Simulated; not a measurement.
# Relaxing an invented Mg₃BeTe₄ structure

All numbers below come from DFT PBE, scalar-relativistic, plane waves, PAW. Cutoff 420 eV, Gaussian smearing, Γ-centred meshes. Cell and atoms relax first on a coarse mesh, the cell is then made exact in the group found at 0.06 to 0.08 Å, and last on a converged mesh; the steps can't lower the symmetry of their start. No spin polarisation.

The guess for Mg₃BeTe₄ was proposed by analogy with related compounds (I-42m, No. 121). Its size is a guess.

```
Mg Be Te
1.0
    -3.11000    3.11000    6.22000
     3.11000   -3.11000    6.22000
     3.11000    3.11000   -6.22000
Mg Be Te
3 1 4
Cartesian
  3.1100 0.0000 3.1100
  0.0000 3.1100 3.1100
  0.0000 0.0000 6.2200
  0.0000 0.0000 0.0000
  1.6794 1.6794 4.7894
  1.4306 1.4306 -1.4306
  1.6794 -1.6794 7.6506
  -1.6794 1.6794 7.6506
```

Formation energies are uncorrected and refer to the elements' standard structures at the same level.

**Question.** Which structure results?

**Answer.** The symmetry stays I-42m (No. 121). The volume per atom grows by 3.6 %, from 30.1 to 31.2 Å³. The shortest distance stays 2.48 Å (Be–Te). Conventional cell: a = 6.309 Å, c = 12.525 Å. Mg on a site of symmetry -4 has 4 Te at 2.80 Å; Mg on a site of symmetry -42m has 4 Te at 2.84 Å; around Be lie 4 Te at 2.48 Å; Te is surrounded by 1 Be at 2.48 Å and 3 Mg at 2.80–2.84 Å.

Space group I-42m (No. 121). a = 6.309 Å, b = 6.309 Å, c = 12.525 Å, α = 90.00°, β = 90.00°, γ = 90.00°
```
atom  site  symmetry       x       y       z
  Mg    4d      -4.. 0.5000  0.0000  0.2500
  Mg    2b      -42m  0.5000  0.5000  0.0000
  Be    2a      -42m  0.0000  0.0000  0.0000
  Te    8i       ..m  0.2735  0.2735  0.3846
```

**Question.** How does it come out in energy, and is it a metal?

**Answer.**

* Energy over the elements: −0.724 eV/atom
* Gap on the 6×6×6 mesh of the 8-atom cell: 2.41 eV

A negative formation energy is needed for stability but isn't enough: competing phases decide.

The last run used Gaussian smearing of 0.02 eV. These runs have no spin–orbit coupling, which can matter for Te. Kohn–Sham gaps at this level usually fall short of measured ones. The missing spin–orbit coupling can work the other way here. The reference form of Te is held partly by dispersion forces, which this level lacks. A later test with randomly moved atoms came back to the same energy, though modes that don't fit the test's cell weren't probed.

Run times: of two of the runs behind this (PBE cell relaxation; inputs of 8 atoms), the shorter needed 32 s of wall time and the longer 73 s, on one thread of Intel Xeon 6975P-C (Granite Rapids). Launch command: `dft run input.yaml --threads 1 --pin off --max-ram 2560MiB --backend cpu --events-out ev --progress --plain --runs-dir out`. The hosts were shared with other jobs. The program was a development build.
